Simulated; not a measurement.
All numbers below come from DFT PBE, scalar-relativistic, plane waves, PAW. Settings of the last relaxation (10-atom cell): 420 eV, 10×10×10 k points, Gaussian smearing of 0.02 eV, no spin polarisation.

Energies over the elements count from the elements' standard structures at the same level (N₂ as a molecule), with no fitted energy shifts.

Task: Find a candidate orthorhombic semiconductor made of Ga, N and Sc, with a gap near 1.1 eV, a formation energy near −1.10 eV/atom and about 11 Å³ per atom, in a cell of 10 atoms. Its symmetry should be Immm (No. 71).

Result: Sc3Ga2N5, space group Immm (No. 71). Sc on a site of symmetry mmm has 6 N at 2.22–2.25 Å, 2 Ga at 3.09 Å and 10 Sc at 3.13–3.18 Å; around Sc on a site of symmetry mm2 lie 6 N at 2.21–2.25 Å, 5 Ga at 2.99–3.11 Å and 7 Sc at 3.13–3.23 Å; Ga has 6 N at 2.12–2.25 Å, 6 Sc at 2.99–3.11 Å and 6 Ga at 3.13 Å; around N on a site of symmetry mmm lie 6 Sc at 2.25 Å; 2 more sites not described.

```cif
data_structure
_symmetry_space_group_name_H-M 'P 1'
_symmetry_Int_Tables_number 1
_cell_length_a 8.1725
_cell_length_b 8.1725
_cell_length_c 8.1725
_cell_angle_alpha 157.949
_cell_angle_beta 148.105
_cell_angle_gamma 39.117
_cell_volume 108.11
loop_
_atom_site_label
_atom_site_type_symbol
_atom_site_fract_x
_atom_site_fract_y
_atom_site_fract_z
_atom_site_occupancy
Sc1 Sc 0.50000 0.00000 0.50000 1
Sc2 Sc 0.10492 0.60492 0.50000 1
Sc3 Sc 0.89508 0.39508 0.50000 1
Ga1 Ga 0.70066 0.20066 0.50000 1
Ga2 Ga 0.29934 0.79934 0.50000 1
N1 N 0.00000 0.00000 0.00000 1
N2 N 0.60257 0.60257 0.00000 1
N3 N 0.20660 0.20660 0.00000 1
N4 N 0.79340 0.79340 0.00000 1
N5 N 0.39743 0.39743 0.00000 1
```

* Volume per atom: 10.81 Å³
* Density: 5.29 g/cm³
* Energy over the elements: −1.101 eV/atom
* Gap on the 10×10×10 mesh of the 10-atom cell: 1.06 eV

The cell was found from a structure generator's guess, not taken from experiment. The answer needn't be unique; the calculation gave this one.

Kohn–Sham gaps at this level usually fall short of measured ones. Symmetry constrained the relaxation, so the result can be a saddle point.

Wall times with 10 atoms in the input, where recorded: PBE single point, 9.9 s; PBE cell relaxation (2 runs), 68 s to 1.7 min each. They ran on 4 threads of Intel Xeon at 2.5 GHz (Skylake/Cascade Lake). Launch command: `dft run input.yaml --threads 4 --pin off --max-ram 8192MiB --backend cpu --events-out ev --progress --plain --runs-dir out`. This isn't a like-for-like benchmark. The hosts were shared with other jobs. The program was a development build.
